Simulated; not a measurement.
Input for the program (plane-wave DFT, PAW):

```yaml
crystal:
  lattice:
    - [3.0136535688, 0.0, 0.0]
    - [-1.5068267844, 2.4856195703, 0.0]
    - [0.0, 0.0, 32.0]
  atoms:
    - { symbol: Ti, position: [0.0, 0.0, 0.5] }
    - { symbol: O, position: [0.3333333333, 0.6666666667, 0.535227856] }
    - { symbol: O, position: [0.3333333333, 0.6666666667, 0.464772144] }
  periodic: [true, true, false]
basis:
  ecutwfc: 420
kpoints:
  mp_grid: { grid: [12, 12, 1] }
  band_path:
    path:
      - [0, 0, 0]
      - [0.5, 0, 0]
      - [0.3333333333333, 0.3333333333333, 0]
      - [0, 0, 0]
    npoints: 8
hamiltonian:
  xc: pbe
  dispersion: d3bj
scf:
  occupations: { method: gaussian, width: 0.02 }
output:
  forces: true
  stress: true
  eigenvalues: true
  write_density: true
  write_potential: true
  elf: true
  volumetric_format: npy
relax:
  adjacent_minimum: "off"
  f_tol: 0.01
  max_steps: 40
```

Launched with
```bash
dft run input.yaml --threads 2 --pin off --max-ram 5120MiB --backend cpu --events-out ev --progress --plain --runs-dir out
```

These are results of an electronic-structure code, DFT PBE+D3(BJ), scalar-relativistic, plane waves, PAW, not measurements.

From the run's log, abridged:

```
Warning: output.stress: scf.convergence.dr2_threshold = 1e-7 eV (the SCF's general default) is looser than the 3e-10 eV advised for a printed stress (1e-10 eV for each atom of the cell: 3). ...
Pseudopotentials: kind: paw
Pseudopotential: Ti, paw, valence charge 12, recommended cutoff 420 eV (normal)
Pseudopotential: O, paw, valence charge 6, recommended cutoff 420 eV (normal)
Functional definition: PBE
Crystal: 3 atoms, lattice volume = 239.705 Å³
Basis set: ecut = 420 eV, 4607 PW (Γ), exchange–correlation on 48×40×432 points (8 copies of the dense FFT grid, shifted against one another)
Bands: 16, of which v1, the nominal top of the filled ones, is band 12 counted from 1 (11 counted from 0)
Symmetry: 4 space group operations
Space group: Amm2 (ITA 38), of the structure as read, at distance tolerance 6.2e-5 Å
k-points: 43 of 144 (time reversal used)
Initial density: superposition of atomic densities (neutral atoms: chi_scale 0, normalization atom), corrected by the library's trained network
Initial wavefunctions: pseudopotential atomic-orbital guess
Functional: x = pbe(κ = 0.804, μ = 0.21951497), c = pbe(β = 0.06672455)
SCF iter   1: F=—  HF=-3637.310232 eV  |F-HF|=—  |Δ(HF+E_count)|=         —  Δρ=5.85e-3  dr2=5.40e-2  ethr=1.77e-3  ⟨swp⟩=14.5  Hψ=6136  notcnv=0
SCF iter   2: F=—  HF=-3637.303717 eV  |F-HF|=—  |Δ(HF+E_count)|=   6.51e-3  Δρ=4.84e-3  dr2=4.67e-2  ethr=2.25e-4  ⟨swp⟩=3.8  Hψ=1922  notcnv=0
SCF iter   3: F=—  HF=-3637.300709 eV  |F-HF|=—  |Δ(HF+E_count)|=   3.01e-3  Δρ=3.36e-3  dr2=3.28e-2  ethr=1.94e-4  ⟨swp⟩=3.1  Hψ=1362  notcnv=0
SCF iter   4: F=—  HF=-3637.295592 eV  |F-HF|=—  |Δ(HF+E_count)|=   5.12e-3  Δρ=5.01e-4  dr2=6.70e-4  ethr=1.37e-4  ⟨swp⟩=2.6  Hψ=1174  notcnv=0
SCF iter   5: F=—  HF=-3637.295756 eV  |F-HF|=—  |Δ(HF+E_count)|=   1.65e-4  Δρ=2.14e-4  dr2=8.29e-5  ethr=2.79e-6  ⟨swp⟩=3.3  Hψ=1507  notcnv=0
SCF iter   6: F=—  HF=-3637.295753 eV  |F-HF|=—  |Δ(HF+E_count)|=   3.17e-6  Δρ=4.83e-5  dr2=3.86e-6  ethr=3.45e-7  ⟨swp⟩=3.2  Hψ=1329  notcnv=0
SCF iter   7: F=-3637.295753 eV  HF=-3637.295753 eV  |F-HF|=6.22e-8  |Δ(HF+E_count)|=   5.78e-8  Δρ=1.22e-5  dr2=2.40e-7  ethr=1.04e-8  ⟨swp⟩=20.0  Hψ=8147  notcnv=0
SCF 1 converged in 7 iterations: F = -3637.295753 eV  dr2 = 2.40e-7
  Residual-converged pass: ⟨swp⟩=1.0  Hψ=861  notcnv=0  max |occ|·‖R‖ = 7.1e-9 eV (tolerance 1.0e-8 eV) dr2=2.40e-7  dr2_onsite=5.69e-8  max |Δocc| = 0.0e0
relax step   1: F+E_penalty+E_count = -3637.29575319 eV  Δ(F+E_penalty+E_count) = +0.000e0 eV  max|allowed force component| = 2.454e-1 eV/Å  Δτ_max = 0.0000 Å  (7 SCF iters, dr2 threshold 2.50e-6 eV, accepted)
Initial density: handed on by an earlier stage of this run
Initial wavefunctions: those handed on with the density
SCF iter   1: F=—  HF=-3637.298136 eV  |F-HF|=—  |Δ(HF+E_count)|=         —  Δρ=7.47e-4  dr2=9.32e-4  ethr=3.92e-6  ⟨swp⟩=2.4  Hψ=2679  notcnv=0
SCF iter   2: F=—  HF=-3637.297910 eV  |F-HF|=—  |Δ(HF+E_count)|=   2.25e-4  Δρ=3.79e-4  dr2=4.12e-4  ethr=3.88e-6  ⟨swp⟩=2.4  Hψ=1219  notcnv=0
SCF iter   3: F=—  HF=-3637.297925 eV  |F-HF|=—  |Δ(HF+E_count)|=   1.47e-5  Δρ=4.52e-4  dr2=5.15e-4  ethr=1.72e-6  ⟨swp⟩=3.6  Hψ=1539  notcnv=0
SCF iter   4: F=-3637.297851 eV  HF=-3637.297850 eV  |F-HF|=8.78e-7  |Δ(HF+E_count)|=   7.50e-5  Δρ=7.37e-5  dr2=3.09e-6  ethr=1.57e-8  ⟨swp⟩=20.0  Hψ=9630  notcnv=0
SCF iter   5: F=-3637.297851 eV  HF=-3637.297851 eV  |F-HF|=2.00e-7  |Δ(HF+E_count)|=   1.32e-6  Δρ=1.38e-5  dr2=2.91e-7  ethr=1.29e-8  ⟨swp⟩=12.7  Hψ=6630  notcnv=0
SCF 2 converged in 5 iterations: F = -3637.297851 eV  dr2 = 2.91e-7
relax step   2: F+E_penalty+E_count = -3637.29785105 eV  Δ(F+E_penalty+E_count) = -2.098e-3 eV  max|allowed force component| = 6.451e-2 eV/Å  Δτ_max = 0.0094 Å  (5 SCF iters, dr2 threshold 3.76e-6 eV, accepted)
SCF iter   1: F=—  HF=-3637.297943 eV  |F-HF|=—  |Δ(HF+E_count)|=         —  Δρ=1.01e-4  dr2=1.66e-5  ethr=7.01e-7  ⟨swp⟩=2.0  Hψ=1705  notcnv=0
SCF iter   2: F=—  HF=-3637.297964 eV  |F-HF|=—  |Δ(HF+E_count)|=   2.12e-5  Δρ=5.61e-5  dr2=9.27e-6  ethr=6.92e-8  ⟨swp⟩=3.2  Hψ=1620  notcnv=0
SCF iter   3: F=—  HF=-3637.297964 eV  |F-HF|=—  |Δ(HF+E_count)|=   6.04e-8  Δρ=6.15e-5  dr2=9.38e-6  ethr=3.86e-8  ⟨swp⟩=3.2  Hψ=1259  notcnv=0
SCF iter   4: F=-3637.297963 eV  HF=-3637.297963 eV  |F-HF|=3.18e-8  |Δ(HF+E_count)|=   1.32e-6  Δρ=9.87e-6  dr2=6.59e-8  ethr=1.08e-9  ⟨swp⟩=17.0  Hψ=8263  notcnv=0
SCF 3 converged in 4 iterations: F = -3637.297963 eV  dr2 = 6.59e-8
relax step   3: F+E_penalty+E_count = -3637.29796269 eV  Δ(F+E_penalty+E_count) = -1.116e-4 eV  max|allowed force component| = 5.316e-2 eV/Å  Δτ_max = 0.0011 Å  (4 SCF iters, dr2 threshold 2.60e-7 eV, accepted)
SCF iter   1: F=—  HF=-3637.298041 eV  |F-HF|=—  |Δ(HF+E_count)|=         —  Δρ=2.31e-4  dr2=6.92e-5  ethr=3.62e-6  ⟨swp⟩=2.0  Hψ=1892  notcnv=0
SCF iter   2: F=—  HF=-3637.298104 eV  |F-HF|=—  |Δ(HF+E_count)|=   6.23e-5  Δρ=9.26e-5  dr2=9.92e-6  ethr=2.88e-7  ⟨swp⟩=3.8  Hψ=1766  notcnv=0
SCF iter   3: F=—  HF=-3637.298102 eV  |F-HF|=—  |Δ(HF+E_count)|=   1.35e-6  Δρ=2.47e-5  dr2=1.05e-6  ethr=4.13e-8  ⟨swp⟩=3.5  Hψ=1549  notcnv=0
SCF iter   4: F=—  HF=-3637.298103 eV  |F-HF|=—  |Δ(HF+E_count)|=   5.41e-7  Δρ=3.74e-5  dr2=3.92e-6  ethr=8.14e-10  ⟨swp⟩=19.2  Hψ=8600  notcnv=0  recentre
SCF iter   5: F=-3637.298102 eV  HF=-3637.298102 eV  |F-HF|=2.93e-9  |Δ(HF+E_count)|=   5.35e-7  Δρ=3.05e-6  dr2=7.25e-9  ethr=8.14e-10  ⟨swp⟩=12.2  Hψ=6516  notcnv=0
SCF 4 converged in 5 iterations: F = -3637.298102 eV  dr2 = 7.25e-9
relax step   4: F+E_penalty+E_count = -3637.29810232 eV  Δ(F+E_penalty+E_count) = -1.396e-4 eV  max|allowed force component| = 5.399e-3 eV/Å  Δτ_max = 0.0033 Å  (5 SCF iters, dr2 threshold 1.95e-7 eV, accepted)
SCF iter   1: F=—  HF=-3637.298076 eV  |F-HF|=—  |Δ(HF+E_count)|=         —  Δρ=3.29e-6  dr2=7.62e-9  ethr=3.15e-11  ⟨swp⟩=2.0  Hψ=2463  notcnv=0
SCF iter   2: F=-3637.298102 eV  HF=-3637.298102 eV  |F-HF|=1.83e-9  |Δ(HF+E_count)|=   2.63e-5  Δρ=1.60e-6  dr2=1.66e-9  ethr=3.15e-11  ⟨swp⟩=15.5  Hψ=6786  notcnv=0
SCF 5 converged in 2 iterations: F = -3637.298102 eV  dr2 = 1.66e-9
relax step   5: F+E_penalty+E_count = -3637.29810232 eV  Δ(F+E_penalty+E_count) = -1.442e-9 eV  max|allowed force component| = 5.397e-3 eV/Å  Δτ_max = 0.0000 Å  (2 SCF iters, accepted)
WARN: The output density's exchange-correlation potential varies sharply where the density is thin. Do not read a vacuum level from v_tot or v_xc, or from such a field of the output density. On a cell that repeats whose density bears no net charge and no dipole along the vacuum's axis use v_es (v_loc + v_h of the components); under efield.dipole_correction with no amplitude use v_es + v_field, which holds any external_charges[].barrier, or the levels of the report's work_function block, which leave it out; under a non-zero efield.amplitude the vacuum is tilted and has no level; on a cell that repeats and bears such a dipole with no correction it is tilted too, and efield.dipole_correction wi ...
SCF converged after 2 iterations
Free energy (F): -3637.298102 eV
Harris-Foulkes:  -3637.298102 eV  (|F-HF|=1.83e-9)
Internal energy: -3637.298102 eV  (E = F + TS)
E sigma→0 (E₀):  -3637.298102 eV
Fermi energy:    -7.836071 eV
--- Per-component energies (eV) ---
  E_band       = -611.212688
  E_kinetic    = 619.241811
  E_local      = -49852.879548  (includes V_loc(G=0)·N_el)
  E_nonlocal   = 99.680092
  E_hartree    = 24535.394929
  E_xc         = -245.095308
  E_vxc        = -310.250187  (∫ρ·V_xc dr)
  E_paw        = -1360.658074  (= ΣΔE_a)
  E_vpaw       = -237.799148  (= ΣTr[D̂ρ^β])
  E_aug_tail   = 0.004917  (compensation charges beyond the density's cutoff)
  E_ewald      = 22567.421628
  E_disp       = -0.408550  (pairwise vdW)
  E_smearing   =  0.000000  (= −TS)
--- Forces (eV/Å), atoms counted from 1 ---
  atom   1  Ti     0.00000000     0.00224743     0.00000000
  atom   2  O      0.00000000    -0.00112276     0.00539739
  atom   3  O      0.00000000    -0.00112276    -0.00539739
--- 2D stress c σ (N/m, compression-positive) ---
       -7.382089       0.000000       0.000000
        0.000000      -3.535600       0.000000
        0.000000       0.000000       0.000000
  P = ½ c Tr σ = -5.4588 N/m
--- Band table (eV; the first three rows and the last of 43) ---
  k-point 0: bands = ["-65.3331", "-41.5066", "-41.3564", "-41.3415", "-26.2943", "-24.5059", "-12.7644", "-11.5839", "-11.2104", "-10.0838", "-10.0428", "-8.5609", "-5.4203", "-4.6595", "-4.4856", "-4.3211"]
  k-point 1: bands = ["-65.3270", "-41.4963", "-41.3857", "-41.3663", "-26.2239", "-24.5115", "-12.6788", "-11.4985", "-11.3746", "-10.2227", "-10.1603", "-8.4884", "-5.6368", "-4.5239", "-4.5207", "-4.4081"]
  k-point 2: bands = ["-65.3102", "-41.5049", "-41.4679", "-41.3934", "-26.0341", "-24.5265", "-12.5101", "-11.6768", "-11.2620", "-10.5492", "-10.4540", "-8.3916", "-6.1415", "-4.6090", "-4.4993", "-4.1828"]
  k-point 42: bands = ["-65.2567", "-41.7887", "-41.5942", "-41.3717", "-25.3605", "-24.5946", "-12.3923", "-12.3247", "-11.4445", "-10.7614", "-10.2833", "-8.6171", "-7.2452", "-5.3457", "-4.0963", "-4.0811"]
--- Relaxed structure (5 steps of the walk, 5 accepted, 0 SCFs on fresh bases) ---
  F+E_penalty+E_count = -3637.29810232 eV   max|allowed force component| = 5.397e-3 eV/Å
  cell:  # Å, volume = 239.7055 Å³
    - [3.0136535688, 0.0, 0.0]
    - [-1.5068267844, 2.4856195703, 0.0]
    - [0.0, 0.0, 32.0]
  atoms:
    - { symbol: Ti, position: [0.00099948, 0.00199897, 0.5] }
    - { symbol: O, position: [0.33283358, 0.66566717, 0.53496884] }
    - { symbol: O, position: [0.33283358, 0.66566717, 0.46503115] }
```

The relaxation met its thresholds.

It took 52 s on 2 threads of Arm Neoverse V1, with other jobs on the host, peak memory 0.52 GiB.